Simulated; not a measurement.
WSe₂ as a 2H monolayer, relaxed with r2SCAN. In-plane lattice: a = 3.314 Å, b = 3.314 Å, γ = 120.0°; thickness between the outer nuclei 3.32 Å. W has 6 Se at 2.53 Å; Se has 3 W at 2.53 Å.

```
CELL_PARAMETERS angstrom
3.31442 0.00000 0.00000
-1.65721 2.87037 0.00000
0.00000 0.00000 31.23778
ATOMIC_POSITIONS crystal
W 0.33333 0.66667 0.28811
Se 0.66667 0.33333 0.34128
Se 0.66667 0.33333 0.23494
```
Two periodic directions, a and b.

3 runs of a PAW code on this cell differ in the functional (and in the settings that go with it). Levels are in eV from each run's valence top; v1 is the last filled band, c1 the first empty one.

Run A, mean stress -3.8 N/m (compression positive):

| point | v5 | v3 | v1 | c1 | c2 | c3 |
| --- | --- | --- | --- | --- | --- | --- |
| Γ | -2.39 | -1.26 | -0.26 | 2.94 | 2.94 | 3.14 |
| M | -4.13 | -2.04 | -0.93 | 2.34 | 2.73 | 3.71 |
| K | -4.30 | -3.21 | 0.00 | 1.52 | 2.87 | 3.51 |

Run B, mean stress 0.0 N/m (compression positive):

| point | v5 | v3 | v1 | c1 | c2 | c3 |
| --- | --- | --- | --- | --- | --- | --- |
| Γ | -2.55 | -1.38 | -0.26 | 3.09 | 3.09 | 3.27 |
| M | -4.37 | -2.23 | -1.02 | 2.50 | 2.90 | 4.07 |
| K | -4.52 | -3.42 | 0.00 | 1.64 | 3.12 | 3.72 |

Run C, mean stress -1.7 N/m (compression positive):

| point | v5 | v3 | v1 | c1 | c2 | c3 |
| --- | --- | --- | --- | --- | --- | --- |
| Γ | -2.86 | -1.48 | -0.35 | 4.28 | 4.28 | 4.49 |
| M | -4.83 | -2.49 | -1.22 | 3.67 | 4.11 | 5.20 |
| K | -4.97 | -3.78 | 0.00 | 2.64 | 4.27 | 4.98 |

Question: Match the runs to LDA, r2SCAN, PBE0.

Answer: A is LDA, B is r2SCAN, C is PBE0. In order of the gap: LDA 1.52, r2SCAN 1.64, PBE0 2.64 eV. The stress vanishes for r2SCAN, which relaxed the cell.

No spin polarisation and no zero-point or thermal motion.

Spin-orbit coupling is left out, which matters wherever the heavy atoms make up the band edges.

The stress of a hybrid is loosely converged in these runs.

The meshes of the hybrids are coarse, so their gaps aren't converged to the digits shown.

Wall-clock times with 3 atoms in the input: LDA single point, 7.2 s on 2 threads; PBE band structure, 10 s on 2 threads; r2SCAN single point, 15 s on 2 threads; r2SCAN relaxation, 33 s on one NVIDIA H100 GPU, with 2 threads; PBE relaxation, 44 s on one NVIDIA H100 GPU, with 2 threads; PBE0 single point, 47 s on one NVIDIA H100 GPU, with 2 threads. They ran on 2 threads of AMD EPYC 7R13 (Zen 3), plus one NVIDIA H100 GPU for 3 of the runs. This isn't a like-for-like benchmark. The hosts were shared, so the times are rough. The program was a development build.
